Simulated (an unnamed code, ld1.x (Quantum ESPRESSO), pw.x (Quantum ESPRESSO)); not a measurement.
Equation-of-state test of one TM potential (Sr)

ld1.x (Quantum ESPRESSO) 7.5 input, shortened:

```
&input
   title='Sr', zed=38., rel=1, dft='PBESOL', iswitch=3,
   config='[Kr] 4d0 5s2 5p0'
 /
 &inputp
   pseudotype=2, tm=.true., lloc=2,
   nlcc=.true., new_core_ps=.true., rcore=1.45
 /
3
5S  1  0   2.00   0.00  3.15  3.15  0.0
5P  2  1   0.00   0.00  4.20  4.20  0.0
4D  3  2   0.00   0.00  3.60  3.60  0.0
 &test
   configts(1)='4d0 5s2 5p0'
 /
```

Atomic tests: cutoffs needed: 6 Ry and 8 Ry (the cutoffs (Ry, on a coarse ladder) from which the occupation-weighted sum of valence levels, in a spherical-Bessel basis at the reference potential, stays within 10 and 1 mRy of its value at 400 Ry) The cutoffs count occupied waves only; the empty 4d level needs 10 Ry at the loose tolerance.; ghost test: ghost state, extra bound levels that the all-electron valence spectrum of the same l lacks: s at -16.2 eV; a true bound ghost makes a file unfit for plane-wave use (spherical-Bessel basis up to 400 Ry, 20 bohr box); largest excitation error: -43 meV (all-electron minus pseudo) for 4d1 5s0 5p0, out of 7 test configurations.

Crystal test: bcc Sr in pw.x 7.5, no spin, 10³ k-points, Fermi–Dirac smearing 0.01 Ry, cutoffs 50/200 Ry. The reference is all-electron LAPW (unnamed code) with the same functional, mesh and smearing; V0 and B0 come from Birch–Murnaghan fits to the pressures at five volumes. Errors are pseudo minus all-electron; Δ is the rms difference of the E(V) curves that follow from these fits, minima aligned, over ±6 % about the mean V0. Mesh and smearing are coarse, so the numbers serve the comparison and aren't converged zero-temperature values; the lattice is a test structure that the element need not adopt.

```tsv
V (Å³/atom)	P all-electron (GPa)	P pseudo (GPa)
49.066	0.67	2.94
50.357	0.32	2.58
51.648	-0.00	2.26
52.939	-0.29	1.97
54.230	-0.54	1.71
```

All-electron: a0 = 4.692 Å (V0 = 51.65 Å³/atom), B0 = 12.0 GPa.

Pseudopotential: mean pressure error (GPa): +2.26. The pressure does not cross zero within the volumes sampled, so no fit is given. The largest radius (4.20 bohr) exceeds half the bond length (3.84 bohr), so the spheres overlap, which is one possible source of error among others. This is a poor potential for the solid. Note: ghost state, extra bound levels that the all-electron valence spectrum of the same l lacks: s at -16.2 eV. A true bound ghost makes a file unfit for plane-wave use. The logarithmic derivative shows an extra or strongly shifted pseudo pole above the reference energy (p near 0.15 Ry).

Task: At the middle volume, how do free energy and pressure move when the wave cutoff is lowered (ecutrho kept at four times it)?

Result:

```csv
cutoff (Ry),shift of F (meV/atom),shift of P (GPa)
22,+3.9,-0.08
30,+0.6,-0.00
40,+0.1,-0.00
```

The run at the middle volume (47 k-points, 15 iterations) took about 16 s on one core of a shared host (Neoverse-V1, 64 threads, 495 GiB, load 43).
